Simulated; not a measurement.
**Zn5CdO6 (P-3m1) at 3 levels of theory**

One geometry, relaxed with PBE; plane waves with PAW potentials, scalar-relativistic. No spin polarisation. Gaps are the least over mesh and band path; pressure is positive in compression.

```xyz
12
Lattice="3.1066 0.0000 0.0000 -1.5533 2.6904 0.0000 0.0000 0.0000 15.3265" Properties=species:S:1:pos:R:3 pbc="T T T"
Zn    0.0000    0.0000    0.0000
Zn    0.0000    1.7936   12.8552
Zn    1.5533    0.8968   10.3821
Zn    0.0000    1.7936    4.9444
Zn    1.5533    0.8968    2.4713
Cd    0.0000    0.0000    7.6633
O     1.5533    0.8968   14.0914
O     0.0000    0.0000   11.6216
O     0.0000    1.7936    9.1781
O     1.5533    0.8968    6.1484
O     0.0000    0.0000    3.7049
O     0.0000    1.7936    1.2351
```

```csv
level,cutoff (eV),k mesh,gap (eV),pressure (GPa)
PBE,420,12×12×4,0.36,0.0
```

What comes out on the same cell with r2SCAN, PBEsol?

```csv
level,cutoff (eV),k mesh,gap (eV),pressure (GPa)
r2SCAN,500,12×12×4,0.91,-7.1
PBEsol,420,12×12×4,0.28,-7.4
```

Another cell of Zn5CdO6 relaxed alike, in P-4m2, lies 128 meV/atom lower, so this cell isn't the stable form at this level.

It was reached by relaxing an invented guess, and it needn't be the stable form of this composition.

Wall time of the runs with 12 atoms in the input, where recorded: PBE single point, 6.1 min; PBEsol single point, 6.2 min; PBE cell relaxation (2 runs), 3.2 to 10 min each; r2SCAN single point, 9.1 min. They ran on one thread of Intel Xeon at 2.5 GHz (Skylake/Cascade Lake). This isn't a like-for-like benchmark. The hosts were shared, and the program was a development build.
